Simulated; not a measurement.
SnO under strain — ¹⁷O NMR of the central transition

Cell: an entry of the Crystallography Open Database (COD), relaxed with PBE at fixed cell and then changed (z compressed by 3 %, ions relaxed).

```
Sn O
1.0
     2.50000   -2.86000    0.00000
     2.50000    2.86000    0.00000
     0.00000    0.00000   10.78640
Sn O
4 4
Cartesian
  0.0000 0.0000 -0.1198
  0.0000 0.0000 5.2734
  2.5000 0.0008 2.8918
  2.5000 -0.0008 8.2850
  3.7499 -1.4301 4.0827
  1.2501 1.4301 9.4759
  1.2501 -1.4301 4.0827
  3.7499 1.4301 9.4759
```

Sites (sets of like atoms) are named by element and the number of their first atom in this list.

Method: Kohn–Sham DFT, PBE, plane waves and PAW, scalar-relativistic, 420 eV cutoff, Γ-centred 8×8×3 k-points, Fermi–Dirac smearing 0.02 eV.

¹⁷O has I = 5/2 and Q = -25.58 mb (Pyykkö 2018); at 7.05 T its Larmor frequency is ν₀ = 40.7 MHz. Only the quadrupole interaction is simulated: positions count from each site's isotropic chemical shift, and J coupling is left out, as are shift anisotropy and dipolar coupling, which fast spinning averages.

Task: Simulate the second-order pattern (fast magic-angle spinning, Gaussian broadening 0.08 kHz) of site O (4 Sn at 2.24 Å).

Result: The calculation gives C_Q = 3.09 MHz and η = 0.43, so ν_Q = 0.464 MHz and the centre of gravity lies at -36.8 ppm (-1.50 kHz).

(offset (kHz), height): (-3.792, 0), (-3.626, 5), (-3.460, 8), (-3.294, 9), (-3.128, 9), (-2.961, 10), (-2.795, 18), (-2.629, 33), (-2.463, 37), (-2.297, 43), (-2.130, 60), (-1.964, 100), (-1.798, 72), (-1.632, 66), (-1.466, 66), (-1.299, 70), (-1.133, 86), (-0.967, 90), (-0.801, 66), (-0.635, 56), (-0.468, 50), (-0.302, 45), (-0.136, 15), (0.030, 0)

Without spin–orbit coupling (the program notes it for Sn) the gradients can shift by some per cent, and by up to a factor of two, as the program warns. With a gap of 0.4 eV on this mesh, the gradients can still move by some per cent as the k-mesh gets denser. The database positions were far from equilibrium, so the relaxed structure may not be the compound's real one.

The relaxation (4 steps) took 52 s of wall time (50 s of CPU time) and 0.59 GiB at its peak, on 1 thread of Intel Xeon 6975P-C (Granite Rapids) (x86_64; 16 cores open to the job, memory cap 3.0 GiB, no GPU), a shared host with a load of 0.5 a core.
